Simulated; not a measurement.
# From a trial cell to the properties of CmPt2 in the MgCu2-type structure

**The experiment.** The Crystallography Open Database holds a cell as deposited of cubic CmPt2 (space group Fd-3m), temperature not stated (1973): a = 7.625 Å, 18.47 Å³/atom.

The computed numbers are results of PBE+U (U_eff = 2 eV on Cm 5f), scalar-relativistic (collinear spin) in a plane-wave PAW code at 420 eV, Γ-centred 6×6×6 mesh, 0.05 eV Gaussian smearing. The datasets are the program's generated set soft_2.

The start was a prototype's sites filled with these elements; the Crystallography Open Database holds the compound in this structure.

The first cell, 8 % over the database's volume:

```
Cm Pt
1.0
     0.00000    3.91157    3.91157
     3.91157    0.00000    3.91157
     3.91157    3.91157    0.00000
Cm Pt
2 4
Direct
  0.75000 0.75000 0.75000
  0.50000 0.50000 0.50000
  0.12500 0.12500 0.12500
  0.62500 0.12500 0.12500
  0.12500 0.62500 0.12500
  0.12500 0.12500 0.62500
```

Moments typed, the run going on from the state of an earlier one (μB, in the order of the atoms): 7.0, 7.0, 0.0, 0.0, 0.0, 0.0.

The runs in order:

| run | level | k-mesh | kind | V (Å³/atom) | P (GPa) | E − E(final) (meV/atom) | gap on the mesh (eV) | largest moment (μB) |
| --- | --- | --- | --- | --- | --- | --- | --- | --- |
| 1 | PBE+U | 4×4×4 | fixed cell | 19.95 | -3.4 | – | metal | 6.91 |
| 2 | PBE+U | 4×4×4 | fixed cell | 19.50 | 0.0 | – | metal | 6.90 |
| 3 | PBE+U | 6×6×6 | fixed cell | 19.50 | 0.1 | 0.0 | metal | 6.89 |
| 4 | PBE+U | 6×6×6 | fixed cell | 19.57 | -0.5 | 0.1 | metal | 6.89 |
| 5 | PBE+U | 6×6×6 | fixed cell | 19.51 | 0.0 | 0.0 | metal | 6.89 |

Cell and atoms are those of this level's equilibrium.

The final structure (symmetry read at 0.01 Å). Symmetry: Fd-3m, No. 227, cubic system. The conventional cell has a = 7.766 Å, b = 7.766 Å, c = 7.766 Å, α = 90.00°, β = 90.00°, γ = 90.00°. Around Cm (site symmetry -43m) lie 12 Pt at 3.22 Å and 4 Cm at 3.36 Å. Pt (site symmetry -3m) is surrounded by 6 Pt at 2.75 Å. (Neighbours are counted to 15 % beyond the shortest distance.)

```
atom  site  symmetry       x       y       z
  Cm    8a      -43m  0.2500  0.2500  0.2500
  Pt   16d      .-3m  0.1250  0.6250  0.1250
```

Of 4 converged starts of the open shells, 4 reached the lowest state found. Among 4 magnetic starts the lowest energy, to 0.5 meV/atom, came from: antiferromagnetic in the cell, signs +-. The next state (ferromagnetic) lies 1.2 meV/atom higher. At the final geometry the gap, band path included, is zero (metallic) and the site spin moments are Cm 6.89 μB. The equation of state gives B0 = 156 GPa and B0′ = 5.0. The runs in the table took roughly 2 core-minutes.

**Against experiment.** PBE+U gives 7.766 Å and 19.51 Å³/atom, +5.6 % in volume (+1.8 % in length) from the database's cell. PBE tends to overestimate volumes, and a Hubbard U, which takes the open shell out of the bonding, usually adds to that. Spin–orbit coupling, left out, also moves the volume of such heavy elements' compounds.

No spin–orbit coupling, a notable omission for heavy elements. The run wasn't fully tested for a lower electronic state. Site moments are of spin, integrated over atomic spheres.
